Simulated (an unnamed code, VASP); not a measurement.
Cr in VASP and in the unnamed code

File INCAR:

```
SYSTEM = Cr
PREC     = Accurate       ! precision mode
ENCUT    = 600            ! plane-wave cutoff, eV
EDIFF    = 1E-6           ! SCF threshold, eV
ISMEAR   = 0              ! smearing method
SIGMA    = 0.1            ! smearing width, eV
LREAL    = .FALSE.        ! projectors in reciprocal space
LASPH    = .TRUE.         ! aspherical terms in the spheres
NELM     = 80             ! most SCF steps
ALGO     = Normal         ! electronic algorithm
ISIF     = 3              ! what is computed and relaxed
LWAVE    = .FALSE.        ! write WAVECAR
LCHARG   = .FALSE.        ! write CHGCAR
GGA      = PS             ! functional
IBRION   = 2              ! ionic algorithm
NSW      = 100            ! ionic steps
EDIFFG   = -0.01          ! ionic threshold
```

File KPOINTS:

```
Automatic mesh
0
G
  24 24 24
  0 0 0
```

File POSCAR:

```
Cr
1.0
    2.3150681020      0.0000000000      0.0000000000
    0.0000000000      2.3150681020      0.0000000000
    0.0000000000      0.0000000000      2.3150681020
Cr
1
Direct
    0.0000000000      0.0000000000      0.0000000000
```

Input for the unnamed code:

```yaml
crystal:
  lattice:
    - [2.315068102, 0.0, 0.0]
    - [0.0, 2.315068102, 0.0]
    - [0.0, 0.0, 2.315068102]
  atoms:
    - { symbol: Cr, position: [0.0, 0.0, 0.0] }
basis:
  ecutwfc: 420
kpoints:
  mp_grid: { grid: [24, 24, 24] }
hamiltonian:
  xc: pbesol
scf:
  occupations: { method: gaussian, width: 0.1 }
output:
  forces: true
  stress: true
  eigenvalues: true
relax:
  adjacent_minimum: "off"
  f_tol: 0.01
  max_steps: 80
  cell: { stress_tol: 0.05 }
```

Alike in both runs: task relaxation of cell and atoms; functional PBEsol; k mesh 24 × 24 × 24; occupations gaussian, width 0.1 eV; no spin polarisation.

|  | VASP | unnamed code |
| --- | --- | --- |
| version | VASP 6.6.1 | unnamed code |
| potentials or method | VASP PAW PBE potentials, release 64 (Cr_pv) | scalar-relativistic, plane waves, PAW |
| plane-wave cutoff (eV) | 600 | 420 |
| valence electrons in the cell | 12 | 14 |

The unnamed code gave:

* gap on the k mesh at the Fermi level, each at its own relaxed structure (eV): none
* relaxed volume (Å³/atom): 12.29
* relaxed cell length with the largest relative difference (Å): 2.308

**Question.** What did VASP give for the same quantities?

**Answer.** gap on the k mesh at the Fermi level, each at its own relaxed structure (eV): none; relaxed volume (Å³/atom): 12.28; relaxed cell length with the largest relative difference (Å): 2.307.

A gap of «none» marks a metal or a gap that the smearing closes. The two sets of potentials don't hold the same shells in valence.

Caveats: the PAW data sets were made with another functional, which shifts forces and pressure a little (VASP); the run has no spin polarisation. Spin polarisation is off, so any magnetic state and its effect on volume and gap are missing.
